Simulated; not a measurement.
Computed with DFT PBE, scalar-relativistic, plane waves, PAW. Settings: cutoff 420 eV, Γ-centred meshes spaced at most about 0.3 Å⁻¹, and about 0.25 Å⁻¹ or finer for metals (2π included), Gaussian smearing. No spin polarisation.

These are static total energies at zero pressure.

Question: Order these relaxed structures of Ta3Si3N by energy, lowest first, with the energy over the lowest of them.
A.

Space group Pm (No. 6). a = 4.674 Å, b = 3.475 Å, c = 7.393 Å, α = 90.00°, β = 92.59°, γ = 90.00°
```tsv
atom	site	symmetry	x	y	z
Ta	1b	m	0.5160	0.5000	0.8464
Ta	1a	m	0.0104	0.0000	0.7062
Ta	1b	m	0.0286	0.5000	0.1133
Si	1a	m	0.8818	0.0000	0.3568
Si	1a	m	0.4954	0.0000	0.5758
Si	1b	m	0.5392	0.5000	0.2236
N	1b	m	0.0206	0.5000	0.8446
```

B.

Space group P-62m (No. 189). a = 5.396 Å, b = 5.396 Å, c = 4.069 Å, α = 90.00°, β = 90.00°, γ = 120.00°
```csv
atom,site,symmetry,x,y,z
Ta,2d,-6..,0.3333,0.6667,0.5000
Ta,1b,-62m,0.0000,0.0000,0.5000
Si,3f,m2m,0.3561,0.0000,0.0000
N,1a,-62m,0.0000,0.0000,0.0000
```

C.

Space group P-62m (No. 189). a = 6.858 Å, b = 6.858 Å, c = 2.769 Å, α = 90.00°, β = 90.00°, γ = 120.00°
```
atom  site  symmetry       x       y       z
  Ta    3f       m2m  0.2469  0.0000  0.0000
  Si    3g       m2m  0.0000  0.5870  0.5000
   N    1b      -62m  0.0000  0.0000  0.5000
```

Answer: B (0 meV/atom), C (125 meV/atom), A (193 meV/atom). Counting Si or Ta atoms around N (for each partner element, those within 1.25 times its shortest distance or 1.15 times the sum of covalent radii, where it is the nearest in units of that sum or under 1.3; a plus sign parts groups by distance over the sum of covalent radii): B has N 2+3; C has N 6; A has N 3+2. A holds Si–Si chains (shortest 2.48 Å) (bonds between like non-metal atoms; other contacts aren't counted). All come from invented guesses. The lowest form computed isn't among them: it has space group R3m (No. 160), 14.2 Å³/atom and lies 56 meV/atom below the best shown.

These runs have no spin–orbit coupling, which can matter for Ta. Cells relaxed within their symmetry can be saddle points. Some candidate types were left out of the draw beforehand, so a known form may be missing.
